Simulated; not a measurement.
## What DFT gives for PbSe$_{2}$

```xyz
12
Lattice="7.2003 0.0000 0.0000 -1.8218 6.8324 0.0000 -0.2284 -3.6616 6.1861" Properties=species:S:1:pos:R:3 pbc="T T T"
Se    4.1850    2.8960    0.7553
Se    0.9651    0.2748    5.4308
Se    0.6339    2.0126    2.2270
Se    4.5162    1.1582    3.9591
Pb    2.9323    0.9699    1.8682
Pb    2.2177    2.2009    4.3179
Se   -0.2750    5.3907    2.2394
Se    5.4251   -2.2200    3.9467
Pb    2.1284    3.9982    1.8725
Pb    3.0217   -0.8274    4.3136
Se    3.2741    6.3122    0.7553
Se    1.8760   -3.1414    5.4308
```

Method: r2SCAN, no spin polarisation; PAW, plane waves to 500 eV, 3×3×3 (shifted by 0.5, 0, 0 steps) mesh, fermi-dirac occupations (width 0.0228 eV), atoms fixed.

Problem. What happens at the Fermi level?

Solution. It is a metal, with about 6.5 states/eV a cell as the mean within 0.25 eV of the Fermi level, mostly Se p (84 %).

Problem. What do density and ELF say about some of the short contacts?

Solution. Se–Pb at 2.51 Å: least valence density 0.57 e/Å³ and ELF 0.46 there. Pb–Pb at 2.83 Å: least valence density 0.31 e/Å³ and ELF 0.21 there. Both are smooth PAW fields, read partly inside the augmentation spheres.

Problem. How is the charge shared?

Solution. Bader charges in e: Pb +0.96 to +1.00, Se -0.58 to -0.38. In the mean Pb gives up most and Se takes most.

Problem. Is the cell too large or too small?

Solution. The pressure is 18.6 GPa (compression positive), so with the atoms held at these fractions the cell would first expand; the forces are large, so a full relaxation may end otherwise. The principal stresses 13.5, 20.9, 21.4 GPa differ, so its shape would change too.

Problem. Which atom feels the largest force, and which way?

Solution. The largest is on Pb5 (and as large on other atoms): 6.52 eV/Å, components (1.49, -3.58, -5.24). It makes 123° with the line to a nearest neighbour, Se3 at 2.55 Å.

Origin: a known structure type with other elements, at an estimated volume, so it need not be a known compound. Caveats: many states at the Fermi level without spin polarisation, so a magnetic state may lie lower; the k mesh is coarse if the cell is a metal; atoms or cell far from equilibrium.

Timing: the run behind this (12 atoms in its input) needed 3.4 min of wall time on one thread (processor not recorded). The program was a development build.
